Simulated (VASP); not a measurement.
The system is SnF3.

```xyz
4
Lattice="4.0810 0.0000 0.0000 -2.0405 3.5342 0.0000 0.0000 0.0000 4.2240" Properties=species:S:1:pos:R:3 pbc="T T T"
Sn    0.0000    0.0000    2.1120
F     2.5355    0.0000    0.0000
F    -1.2678    2.1958    0.0000
F     0.7727    1.3384    0.0000
```

The cell was built by a generator and needn't be a form met in nature.

```yaml
Program: VASP 6.6.1
Task: relaxation of cell and atoms
Functional: PBE
Potentials_or_basis: VASP PAW PBE potentials, release 64 (Sn_d, F)
Cutoff: 520 eV
k_mesh: 6 × 6 × 5
Occupations: gaussian, width 0.15 eV
Spin: no spin polarisation
```

At the start: pressure 0.9 GPa; volume 15.23 Å³/atom.

How do energy, volume and symmetry change on relaxing?

Over 12 steps the energy falls by 1048.2 meV/atom and the volume is 15.28 Å³/atom (+0.3 %); space group P-62m (No. 189, to 0.05 Å).

The path:
```csv
step,energy change (eV),largest force (eV/Å),pressure (GPa),volume (Å³)
1,0.0000,1.0723,0.94,60.92
2,-2.1724,2.0721,-7.23,60.92
3,4.2531,2.8870,59.78,49.70
4,-3.6177,1.7041,-7.06,59.92
5,-3.9317,1.2153,-3.59,58.75
6,-3.9899,0.2463,9.85,55.47
7,-4.0436,0.4121,3.32,56.75
8,-4.1540,0.2592,2.30,58.65
9,-4.1856,0.0420,0.55,60.64
10,-4.1868,0.0725,0.51,60.39
11,-4.1868,0.0864,0.49,60.31
12,-4.1930,0.0280,-0.09,61.12
```

Final structure:
```
Sn F
1.0
     4.68990    0.00000    0.00000
    -2.34495    4.06157    0.00000
     0.00000    0.00000    3.20872
Sn F
1 3
Direct
  0.00000 0.00000 0.50000
  0.68216 0.00000 0.00000
  0.00000 0.68216 0.00000
  0.31784 0.31784 0.00000
```

Caveat: an odd number of electrons without spin polarisation forces a metal; a magnetic or distorted state may lie lower.

Time and hardware: the PBE cell relaxation behind this (4 atoms in its input) took 42 s of wall time on 2 MPI ranks of Intel Xeon Platinum 8488C (Sapphire Rapids). The command was `mpirun -np 2 vasp_std > vasp.out`. The host was shared, so the time is rough.
